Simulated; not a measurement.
The calculation used an electronic-structure code, DFT PBE, scalar-relativistic, plane waves, PAW. All cells share a 420 eV cutoff and Γ-centred k meshes spaced at most about 0.3 Å⁻¹ (2π included). No spin polarisation in the final relaxations.

All energies are static (0 K, no zero-point motion).

Two forms of Zn₅CdO₆ were relaxed alike.

A. Space group P-4m2 (No. 115), tetragonal, a = 3.313 Å, c = 14.194 Å. Zn on a site of symmetry 2mm is surrounded by 4 O at 2.00–2.01 Å; around Zn on a second site of symmetry 2mm lie 4 O at 2.00–2.01 Å; Zn on a site of symmetry -4m2 is surrounded by 4 O at 2.00 Å; Cd has 4 O at 2.21 Å; around O on its first site lie 4 Zn at 2.00–2.01 Å; 2 more sites not described.

B. Space group P-3m1 (No. 164), trigonal, a = 3.107 Å, c = 15.327 Å. Zn on a site of symmetry -3m has 6 O at 2.18 Å; Zn on a site of symmetry 3m has 6 O at 2.18 Å; around Zn on a second site of symmetry 3m lie 6 O at 2.16–2.18 Å; Cd has 6 O at 2.35 Å; around O on its first site lie 6 Zn at 2.18 Å; 2 more sites not described.

Problem. Which is lower in energy, and by how much?

Solution. A is lower, by 128 meV/atom. A has Zn and Cd ordered on zinc blende sites, space group P-4m2 (No. 115), 13.0 Å³/atom and a gap of 0.36 eV on its mesh; B has Zn and Cd ordered on rock salt sites, space group P-3m1 (No. 164), 10.7 Å³/atom and a gap of 0.36 eV. Counting O atoms around Cd and Zn (those within 1.25 times the shortest such distance or 1.15 times the sum of covalent radii), A has Zn 4, Cd 4 and B has Zn 6, Cd 6. The lower one is the more open, so pressure narrows the difference. Both come from invented guesses.

Kohn–Sham gaps at this level usually fall short of measured ones. Cells relaxed within their symmetry can be saddle points.

Of two of the runs behind this (PBE cell relaxation; inputs of 12 atoms), the shorter took 3.2 min of wall time and the longer 10 min, on one thread of Intel Xeon at 2.5 GHz (Skylake/Cascade Lake). Launch command: `dft run input.yaml --threads 1 --pin off --max-ram 2560MiB --backend cpu --events-out ev --progress --plain --runs-dir out`. The hosts were shared, and the program was a development build.
